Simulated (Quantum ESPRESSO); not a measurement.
## TiP: phonons with revPBE

Crystal: TiP.

```
Ti P
1.0
     0.00000    2.77530    2.77530
     2.77530    0.00000    2.77530
     2.77530    2.77530    0.00000
Ti P
1 1
Direct
  0.50000 0.50000 0.50000
  0.25000 0.25000 0.25000
```

The cell was built by a generator and needn't be a form met in nature.

| Property | Result |
| --- | --- |
| Program | Quantum ESPRESSO 7.5 |
| Task | phonons |
| Functional | revPBE |
| Potentials or basis | GBRV 1.5 PBE |
| Cutoff | 612 eV |
| Density cutoff | 4898 eV |
| k mesh | 7 × 7 × 7 |
| Occupations | cold, width 0.2 eV |
| Spin | no spin polarisation |
| Mixing beta | 0.5 |
| Most SCF iterations | 120 |
| SCF threshold | 4e-10 Ry |

- Relaxed volume: 21.70 Å³/atom
- Relaxed cell: a = 3.945 Å, b = 3.945 Å, c = 3.945 Å, α = 60.00°, β = 60.00°, γ = 60.00°
- Space group after relaxing (to 0.05 Å): F-43m (No. 216)
- Pressure after relaxing: 0.0 GPa
- Band gap on the k mesh: none (metal or under the smearing width)
- Highest phonon frequency at Γ: 358 cm⁻¹

Step by step:
| step | energy change (eV) | largest force (eV/Å) | pressure (GPa) | volume (Å³) |
| --- | --- | --- | --- | --- |
| 1 | 0.0000 | 0.0000 | 1.30 | 42.75 |
| 2 | -0.0018 | 0.0000 | 0.73 | 43.04 |
| 3 | -0.0026 | 0.0000 | 0.11 | 43.35 |
| 4 | -0.0026 | 0.0000 | 0.00 | 43.40 |
| 5 | -0.0026 | 0.0000 | 0.00 | 43.40 |

Final structure:
```xyz
2
Lattice="0.0000 2.7893 2.7893 2.7893 0.0000 2.7893 2.7893 2.7893 0.0000" Properties=species:S:1:pos:R:3 pbc="T T T"
Ti    2.7893    2.7893    2.7893
P     1.3947    1.3947    1.3947
```

Levels at points of the mesh, in eV from the Fermi level:
```tsv
k point	band 5	band 6	band 7	band 8	band 9	band 10	band 11	band 12
(0.00, 0.00, 0.00)	-11.07	-2.72	-2.72	-2.72	0.45	0.45	3.52	4.64
```

Phonon frequencies in cm⁻¹ (negative: imaginary):
```
              q point        frequencies
(0.000, 0.000, 0.000)  1 1 1 358 358 358
```

Optical modes at Γ, degenerate ones joined:
| cm⁻¹ | components | symmetry | active in |
| --- | --- | --- | --- |
| 358 | 3 | T2 | IR and Raman |

Wall time 2.9 min on 1 thread of Arm Neoverse V2, on a shared host, peak memory 0.16 GiB.

Caveat: the mesh is thin for the phonons of a metal; the potentials were made for another functional, which shifts forces and pressure.
